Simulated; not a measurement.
Theory: DFT PBE, scalar-relativistic, plane waves, PAW. Several structures of Si2Cl were relaxed, and the powder pattern of one of them was computed from 10° to 70° in 2θ (λ = 1.5406 Å; lines under 1 % are left out).

Cu Kα1 powder pattern (kinematic, no thermal factors).
2θ (°) (relative intensity): 33.45 (36), 39.44 (100), 41.27 (33), 48.03 (3), 59.79 (11), 63.83 (29)

Question: Which structure gives it?
A.

```cif
data_structure
_symmetry_space_group_name_H-M 'R-3m:H'
_symmetry_Int_Tables_number 166
_cell_length_a 3.8808
_cell_length_b 3.8808
_cell_length_c 16.5011
_cell_angle_alpha 90.000
_cell_angle_beta 90.000
_cell_angle_gamma 120.000
_cell_volume 215.22
loop_
_atom_site_label
_atom_site_type_symbol
_atom_site_symmetry_multiplicity
_atom_site_Wyckoff_symbol
_atom_site_fract_x
_atom_site_fract_y
_atom_site_fract_z
_atom_site_occupancy
Si1 Si 6 c 0.33333 0.66667 0.81244 1
Cl1 Cl 3 a 0.00000 0.00000 0.00000 1
```

B.

```cif
data_structure
_symmetry_space_group_name_H-M 'P4/mmm'
_symmetry_Int_Tables_number 123
_cell_length_a 3.5971
_cell_length_b 3.5971
_cell_length_c 5.0111
_cell_angle_alpha 90.000
_cell_angle_beta 90.000
_cell_angle_gamma 90.000
_cell_volume 64.84
loop_
_atom_site_label
_atom_site_type_symbol
_atom_site_symmetry_multiplicity
_atom_site_Wyckoff_symbol
_atom_site_fract_x
_atom_site_fract_y
_atom_site_fract_z
_atom_site_occupancy
Si1 Si 1 d 0.50000 0.50000 0.50000 1
Si2 Si 1 c 0.50000 0.50000 0.00000 1
Cl1 Cl 1 b 0.00000 0.00000 0.50000 1
```

C.

```cif
data_structure
_symmetry_space_group_name_H-M 'Fd-3m:1'
_symmetry_Int_Tables_number 227
_cell_length_a 7.5713
_cell_length_b 7.5713
_cell_length_c 7.5713
_cell_angle_alpha 90.000
_cell_angle_beta 90.000
_cell_angle_gamma 90.000
_cell_volume 434.02
loop_
_atom_site_label
_atom_site_type_symbol
_atom_site_symmetry_multiplicity
_atom_site_Wyckoff_symbol
_atom_site_fract_x
_atom_site_fract_y
_atom_site_fract_z
_atom_site_occupancy
Si1 Si 16 d 0.12500 0.62500 0.12500 1
Cl1 Cl 8 a 0.50000 0.00000 0.50000 1
```

D.

```cif
data_structure
_symmetry_space_group_name_H-M 'P6/mmm'
_symmetry_Int_Tables_number 191
_cell_length_a 3.9758
_cell_length_b 3.9758
_cell_length_c 4.7369
_cell_angle_alpha 90.000
_cell_angle_beta 90.000
_cell_angle_gamma 120.000
_cell_volume 64.85
loop_
_atom_site_label
_atom_site_type_symbol
_atom_site_symmetry_multiplicity
_atom_site_Wyckoff_symbol
_atom_site_fract_x
_atom_site_fract_y
_atom_site_fract_z
_atom_site_occupancy
Si1 Si 2 d 0.33333 0.66667 0.50000 1
Cl1 Cl 1 a 0.00000 0.00000 0.00000 1
```

Answer: C. Its strongest line, at 2θ = 39.44°, has d = λ/(2 sin θ) = 2.283 Å and is the (3 1 1) reflection of the conventional Fd-3m cell with a = 7.571 Å. The others have their strongest lines at 27.1° (A); 35.3° (B); 32.1° (D).

The cells needn't be stable.
